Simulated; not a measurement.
Relaxed sheet of Zr2NF2 (a trial structure of the M2XT2 hcp type), cell area A = 8.452 Å²:

```
CELL_PARAMETERS angstrom
3.12412 0.00000 0.00000
-1.56206 2.70556 0.00000
0.00000 0.00000 34.00000
ATOMIC_POSITIONS crystal
Zr 0.33333 0.66667 0.53969
Zr 0.66667 0.33333 0.46031
N 0.00000 0.00000 0.50000
F 0.00000 0.00000 0.58088
F 0.00000 0.00000 0.41912
```

Level of theory: DFT PBE+D3(BJ), scalar-relativistic, plane waves, PAW. Plane waves to 420 eV, a k mesh through Γ of 15×15×1 on the computed 5-atom cell and Gaussian smearing (0.10 eV); no spin polarisation. The sheet is isolated along c (Coulomb cut-off).

Under biaxial strain, atoms relaxed, stress positive in compression; ΔE is the free energy at this smearing, of which the stress is the derivative:

```csv
strain (%),σxx (N/m),σyy (N/m),ΔE (meV/cell),thickness (Å)
-2,6.257,6.257,63.71,5.568
+2,-5.331,-5.331,58.55,5.437
```

Problem. Which in-plane elastic constants follow from the stresses?

Solution. With εxx = εyy = ε the tension along x is (C11 + C12)ε. The central difference gives C11 + C12 = (6.257 − (-5.331))/0.04 = 289.7 N/m and C22 + C12 = 289.7 N/m. The layer modulus for a change of area, (C11 + C22 + 2C12)/4, is 144.9 N/m.

Problem. Do the energies agree?

Solution. The second difference [ΔE(−ε) + ΔE(+ε)]/(A·ε²) = (63.71 + 58.55) meV/(8.452 Å² × 0.0004) × 16.02 N/m per eV/Å² = 579.3 N/m should equal C11 + C22 + 2C12 = 579.4 N/m; they differ by 0.0 %, so the two routes agree. The stress in compression and in tension differ in size because of the third-order constants.

Problem. The unstrained thickness between the outer atoms is 5.500 Å. How does it respond?

Solution. d ln t/dε = (5.437 − 5.568)/(5.500 × 0.04) = -0.60: the sheet thins as it is stretched, as its bonds turn towards the plane.

Spin polarisation was left out, and a magnetic state may lie lower.

Wall time of the runs with 5 atoms in the input, where recorded: PBE+D3(BJ) relaxation (5 runs), 32 to 49 s each; PBE+D3(BJ) cell relaxation, 35 s. They ran on one thread (processor not recorded). Each time covers all that its run computed. The program was a development build.
